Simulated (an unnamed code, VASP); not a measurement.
Two plane-wave programs on Pb

The input INCAR:

```
  PREC = Accurate
  ENCUT = 600
  EDIFF = 1E-7
  ISMEAR = -1
  SIGMA = 0.1
  LREAL = F
  LASPH = T
  NELM = 80
  ALGO = Fast
  ISIF = 3
  LWAVE = F
  LCHARG = F
  GGA = B5
  ALDAX = 1.0
  AGGAX = 1.0
  AGGAC = 1.0
  ALDAC = 0.0
  IBRION = 2
  NSW = 80
  EDIFFG = -0.01
```

KPOINTS

```
Automatic mesh
0
Gamma
  10 10 3
```

Contents of POSCAR:

```
Pb
1.0
    3.5005272341      0.0000000000      0.0000000000
   -1.7502636171      3.0315455114      0.0000000000
    0.0000000000      0.0000000000     11.4327219467
Pb
4
Direct
    0.0000000000      0.0000000000      0.0000000000
    0.0000000000      0.0000000000      0.5000000000
    0.3333333333      0.6666666667      0.2500000000
    0.6666666667      0.3333333333      0.7500000000
```

Input for the unnamed code:

```yaml
crystal:
  lattice:
    - [3.5005272341, 0.0, 0.0]
    - [-1.7502636171, 3.0315455114, 0.0]
    - [0.0, 0.0, 11.4327219467]
  atoms:
    - { symbol: Pb, position: [0.0, 0.0, 0.0] }
    - { symbol: Pb, position: [0.0, 0.0, 0.5] }
    - { symbol: Pb, position: [0.3333333333, 0.6666666667, 0.25] }
    - { symbol: Pb, position: [0.6666666667, 0.3333333333, 0.75] }
hamiltonian:
  xc: blyp
  pseudopotentials:
    kind: paw
    paw:
      Pb: "pseudopotentials/Pb.paw"
basis:
  ecutwfc: 420
  fft_grid_basis: typed
kpoints:
  mp_grid: { grid: [10, 10, 3], shift: [0, 0, 0] }
magnetization:
  spin_polarized: false
scf:
  occupations: { method: fermi_dirac, width: 0.1 }
relax:
  max_steps: 60
  f_tol: 0.01
  cell: {}
```

The cell was built by a generator and needn't be a form met in nature.

Alike in both runs: task relaxation of cell and atoms; functional BLYP; k mesh 10 × 10 × 3; occupations fermi-dirac, width 0.1 eV; no spin polarisation.

|  | VASP | unnamed code |
| --- | --- | --- |
| version | VASP 6.6.1 | unnamed code |
| potentials or method | VASP PAW PBE potentials, release 64 (Pb_d) | plane waves (420 eV) with PAW, scalar-relativistic |
| plane-wave cutoff (eV) | 600 | 420 |
| valence electrons in the cell | 56 | 56 |

|  | VASP | unnamed code | unnamed code less VASP |
| --- | --- | --- | --- |
| relaxed volume (Å³/atom) | 34.82 | 34.78 | -0.041 |
| relaxed cell length with the largest relative difference (Å) | 11.851 | 11.844 | -0.0073 |
| energy change over the relaxation (meV/atom) | -76 | -72 | +3.3 |

Caveats: the PAW data sets were made with another functional, which shifts forces and pressure a little (VASP). The runs have no spin-orbit coupling, so splittings on Pb are missing.
